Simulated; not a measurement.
All numbers below come from DFT PBE, scalar-relativistic, plane waves, PAW. All cells share a 420 eV cutoff and Γ-centred k meshes spaced at most about 0.3 Å⁻¹ (about 0.25 or finer for metals, 2π included). No spin polarisation in the final relaxations.

All energies are static (0 K, no zero-point motion). All come from trial cells, and lower structures may exist.

Problem. Which of these relaxed structures of Ti2SiS is the lowest in energy?
A.

Space group P4/mmm (No. 123). a = 3.549 Å, b = 3.549 Å, c = 5.037 Å, α = 90.00°, β = 90.00°, γ = 90.00°
| atom | site | symmetry | x | y | z |
| --- | --- | --- | --- | --- | --- |
| Ti | 1a | 4/mmm | 0.0000 | 0.0000 | 0.0000 |
| Ti | 1d | 4/mmm | 0.5000 | 0.5000 | 0.5000 |
| Si | 1b | 4/mmm | 0.0000 | 0.0000 | 0.5000 |
| S | 1c | 4/mmm | 0.5000 | 0.5000 | 0.0000 |

B.

Space group P6_3/mmc (No. 194). a = 3.472 Å, b = 3.472 Å, c = 12.072 Å, α = 90.00°, β = 90.00°, γ = 120.00°
| atom | site | symmetry | x | y | z |
| --- | --- | --- | --- | --- | --- |
| Ti | 4f | 3m. | 0.6667 | 0.3333 | 0.3887 |
| Si | 2c | -6m2 | 0.6667 | 0.3333 | 0.7500 |
| S | 2a | -3m. | 0.0000 | 0.0000 | 0.0000 |

C.

Space group P-3m1 (No. 164). a = 3.469 Å, b = 3.469 Å, c = 6.215 Å, α = 90.00°, β = 90.00°, γ = 120.00°
```tsv
atom	site	symmetry	x	y	z
Ti	2d	3m.	0.3333	0.6667	0.2470
Si	1a	-3m.	0.0000	0.0000	0.0000
S	1b	-3m.	0.0000	0.0000	0.5000
```

Solution. B. It has space group P6_3/mmc (No. 194); the next, A, with space group P4/mmm (No. 123), lies 85 meV/atom higher. Counting Si or Ti atoms around S (for each partner element, those within 1.25 times its shortest distance or 1.15 times the sum of covalent radii, where it is the nearest in units of that sum or under 1.3), the lowest and the next both have S 6.

Cells relaxed within their symmetry can be saddle points. Some structure types and database cells were kept out of the candidates from the start, so a known form may be missing.

Cost: 3 of the runs behind this (PBE cell relaxation; inputs of 4 to 8 atoms) needed 72 s to 2.6 min of wall time each, on one thread of Arm Neoverse V1. Launch command: `dft run input.yaml --threads 1 --pin off --max-ram 2560MiB --backend cpu --events-out ev --progress --plain --runs-dir out`. The hosts were shared, and the program was a development build.
